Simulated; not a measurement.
Level of theory: DFT PBE, scalar-relativistic, plane waves, PAW. All cells share a 420 eV cutoff and Γ-centred k meshes spaced at most about 0.3 Å⁻¹ (2π included). No spin polarisation.

These are static total energies at zero pressure.

Two forms of KBrF₄ were relaxed alike.

1. Space group P2_1 (No. 4), monoclinic, a = 4.385 Å, b = 11.654 Å, c = 5.003 Å, β = 97.1°. K has 7 F at 2.70–2.89 Å; Br is surrounded by 4 F at 1.91–1.95 Å; F on its first site is surrounded by 1 Br at 1.93 Å, 2 F at 2.67–2.73 Å, 1 K at 2.72 Å and 1 K at 2.89 Å; F on its second site is surrounded by 1 Br at 1.95 Å, 2 F at 2.73–2.81 Å and 2 K at 2.74–2.81 Å; F on its third site is surrounded by 1 Br at 1.95 Å, 2 F at 2.67–2.81 Å and 2 K at 2.74–2.83 Å; 1 more site not described.

2. Space group Cmcm (No. 63), orthorhombic, a = 6.539 Å, b = 7.912 Å, c = 9.745 Å. K is surrounded by 2 F at 2.72 Å and 4 F at 2.98 Å; Br is surrounded by 4 F at 1.93 Å; F on its first site is surrounded by 1 Br at 1.93 Å, 1 K at 2.72 Å and 3 F at 2.73–2.75 Å; F on its second site is surrounded by 1 Br at 1.93 Å, 3 F at 2.68–2.73 Å and 2 K at 2.98 Å.

Problem. Which is lower in energy, and by how much?

Solution. Cell 1 is lower, by 37 meV/atom. Cell 1 has space group P2_1 (No. 4), 21.1 Å³/atom and a gap of 3.44 eV on its mesh; cell 2 has space group Cmcm (No. 63), 21.0 Å³/atom and a gap of 3.37 eV. Counting F atoms around Br and K (those within 1.25 times the shortest such distance or 1.15 times the sum of covalent radii; a plus sign parts nearer from farther groups), cell 1 has K 7, Br 4 and cell 2 has K 2+4, Br 4. Origin: cell 1, invented, then shaken at random and relaxed again; cell 2, invented. The lowest form computed isn't among them: it has space group I4/mcm (No. 140), 19.0 Å³/atom, is reached from a cell as deposited in COD and lies 21 meV/atom below the best shown.

Kohn–Sham gaps at this level usually fall short of measured ones. Cells relaxed within their symmetry can be saddle points. Some candidate types were left out of the draw beforehand, so a known form may be missing.
